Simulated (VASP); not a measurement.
Runs of VASP 6.6.1 on WSe2. The cell holds a slab with vacuum, 6 atoms: a = 3.287 Å, b = 3.287 Å, c = 26.184 Å, α = 90.00°, β = 90.00°, γ = 60.00°. The cell was built by a generator and needn't be a form met in nature.

```tsv
task	level	potentials or basis	k mesh	cutoff (eV)	mesh quality	gap on the mesh (eV)	largest force (eV/Å)
single point	PBE	VASP PAW PBE potentials, release 64 (Se, W_sv)	6 × 6 × 1	520	not flagged	1.30	0.13
single point	PBE	VASP PAW PBE potentials, release 64 (Se, W_sv)	18 × 18 × 1	520	not flagged	1.30	0.13
single point	PBE	VASP PAW PBE potentials, release 64 (Se, W_sv)	18 × 18 × 1	700	not flagged	1.30	0.13
single point	PBE	VASP PAW PBE potentials, release 64 (Se, W)	18 × 18 × 1	500	not flagged	(a)	0.11
single point	PBE	VASP PAW PBE potentials, release 64 (Se, W_sv)	12 × 12 × 1	520	not flagged	1.30	0.13
```

Alike in all rows: no spin polarisation; cell as given; smearing gaussian 0.05 eV.

Q: Estimate the missing entries.

A: (a) 1.31.

Caveats: spin-orbit coupling is left out, which moves the levels of the heavy elements.

A k mesh can miss the band edges, and the runs leave out spin-orbit coupling on Se, W.

The runs don't all hold the same shells in valence.

Run times: 5 timed runs behind this (PBE single point; inputs of 6 atoms) took 54 s to 9.1 min of wall time each (median 3.4 min), on one MPI rank of Intel Xeon 6975P-C (Granite Rapids). Launch command: `mpirun -np 1 vasp_std > vasp.out`. The hosts were shared with other jobs, which can slow a run.
